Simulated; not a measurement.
**C started at a second open point in chalcopyrite CuAlS2, 65 atoms, charge 0**

All numbers come from an electronic-structure code (PAW, plane waves, no spin–orbit coupling) at the single k point (¼, ¼, ¼) without its symmetry partners. The atoms were relaxed with PBEsol in a fixed cell; other functionals are single points on those atoms unless said otherwise. The valence top and gap of the host come from the perfect supercell at Γ, which can miss a band edge that doesn't fold there, PBEsol gap 1.72 eV, HSE06 gap 3.09 eV.

Relaxed structure:

```cif
data_structure
_symmetry_space_group_name_H-M 'P 1'
_symmetry_Int_Tables_number 1
_cell_length_a 10.5094
_cell_length_b 10.5094
_cell_length_c 10.4605
_cell_angle_alpha 90.000
_cell_angle_beta 90.000
_cell_angle_gamma 90.000
_cell_volume 1155.34
loop_
_atom_site_label
_atom_site_type_symbol
_atom_site_fract_x
_atom_site_fract_y
_atom_site_fract_z
_atom_site_occupancy
Cu1 Cu 0.99927 0.00151 0.00040 1
Cu2 Cu 0.99251 0.50149 0.00253 1
Cu3 Cu 0.49922 0.99505 0.00343 1
Cu4 Cu 0.49507 0.50003 0.00685 1
Cu5 Cu 0.99729 0.25048 0.25040 1
Cu6 Cu 0.00922 0.76056 0.24147 1
Cu7 Cu 0.50016 0.24747 0.25385 1
Cu8 Cu 0.49878 0.74510 0.25810 1
Cu9 Cu 0.25109 0.99543 0.75356 1
Cu10 Cu 0.24341 0.49590 0.75509 1
Cu11 Cu 0.74321 0.00173 0.75713 1
Cu12 Cu 0.72461 0.49656 0.74055 1
Cu13 Cu 0.24487 0.24264 0.49586 1
Cu14 Cu 0.24848 0.74899 0.50402 1
Cu15 Cu 0.74650 0.25170 0.50290 1
Cu16 Cu 0.79303 0.78531 0.47428 1
Al1 Al 0.00314 0.00584 0.49955 1
Al2 Al 0.99875 0.49917 0.49992 1
Al3 Al 0.49848 0.99572 0.50458 1
Al4 Al 0.48967 0.49303 0.51778 1
Al5 Al 0.25056 0.99801 0.25070 1
Al6 Al 0.24888 0.49877 0.25292 1
Al7 Al 0.74945 0.00155 0.24934 1
Al8 Al 0.74409 0.49912 0.25864 1
Al9 Al 0.24695 0.24820 0.00327 1
Al10 Al 0.24801 0.74853 0.00261 1
Al11 Al 0.74712 0.25153 0.00194 1
Al12 Al 0.74629 0.74747 0.00123 1
Al13 Al 0.99958 0.24681 0.75329 1
Al14 Al 0.99675 0.74789 0.75224 1
Al15 Al 0.49152 0.24507 0.75140 1
Al16 Al 0.49898 0.73503 0.75224 1
S1 S 0.12348 0.12275 0.12808 1
S2 S 0.12486 0.62168 0.12429 1
S3 S 0.62311 0.12411 0.12441 1
S4 S 0.62321 0.62301 0.12884 1
S5 S 0.12593 0.12321 0.62984 1
S6 S 0.12077 0.62310 0.62719 1
S7 S 0.62074 0.12402 0.62755 1
S8 S 0.71444 0.61327 0.56755 1
S9 S 0.37158 0.37090 0.12920 1
S10 S 0.37398 0.87004 0.12908 1
S11 S 0.86799 0.37557 0.12892 1
S12 S 0.87119 0.87572 0.12258 1
S13 S 0.37539 0.11943 0.37671 1
S14 S 0.37257 0.61922 0.38141 1
S15 S 0.87192 0.12586 0.37643 1
S16 S 0.89066 0.62484 0.35834 1
S17 S 0.12241 0.37302 0.37601 1
S18 S 0.12632 0.87685 0.37814 1
S19 S 0.61632 0.37444 0.38107 1
S20 S 0.62592 0.87535 0.37520 1
S21 S 0.11860 0.37190 0.88132 1
S22 S 0.12203 0.87155 0.87745 1
S23 S 0.61599 0.37362 0.87607 1
S24 S 0.62045 0.86831 0.87490 1
S25 S 0.36031 0.36266 0.63001 1
S26 S 0.37688 0.86916 0.62939 1
S27 S 0.87522 0.37171 0.62772 1
S28 S 0.88392 0.89046 0.63459 1
S29 S 0.37201 0.12119 0.88079 1
S30 S 0.36723 0.62075 0.87990 1
S31 S 0.87103 0.12623 0.87787 1
S32 S 0.86664 0.62193 0.87247 1
C1 C 0.57277 0.60199 0.64473 1
```

Chemical potentials μ are those of reference phases of the elements at zero temperature by the same functional (the usual solids, diamond for C, grey Sn, and the molecules H2, N2, O2, F2, Cl2, Br2 and S8).

```
functional  E(defect) − E(host) − Σ nμ + q·E_VBM (eV)  monopole (eV)  alignment (eV)  formation energy at E_F = VBM (eV)  moment (μB)             wall time, shared host
    PBEsol                                       4.10           0.00            0.00                                4.10  0 (no spin)  25 s on NVIDIA GB300 (relaxation)
```

(1) Estimate the formation energy and moment that HSE06 gives on these atoms.

HSE06 one-electron levels near the gap (the ten most localised at most), from the host's valence top:

```tsv
level (eV)	spin	filling	atoms sharing it	element of the atom with most weight
-0.29	both	2.00	29.4	spread
-0.23	both	2.00	37.7	spread
-0.18	both	2.00	39.6	spread
-0.09	both	2.00	40.9	spread
0.30	both	2.00	7.6	S
1.91	both	0.00	7.0	C
```

All elements are taken at their own reference at once; growth conditions shift these energies, within the limits that competing phases set.

One k point and a cell of this size can leave errors of several tenths of an eV in such numbers.

Results:

(1) 4.72 eV at E_F = VBM, moment 0 (no spin).
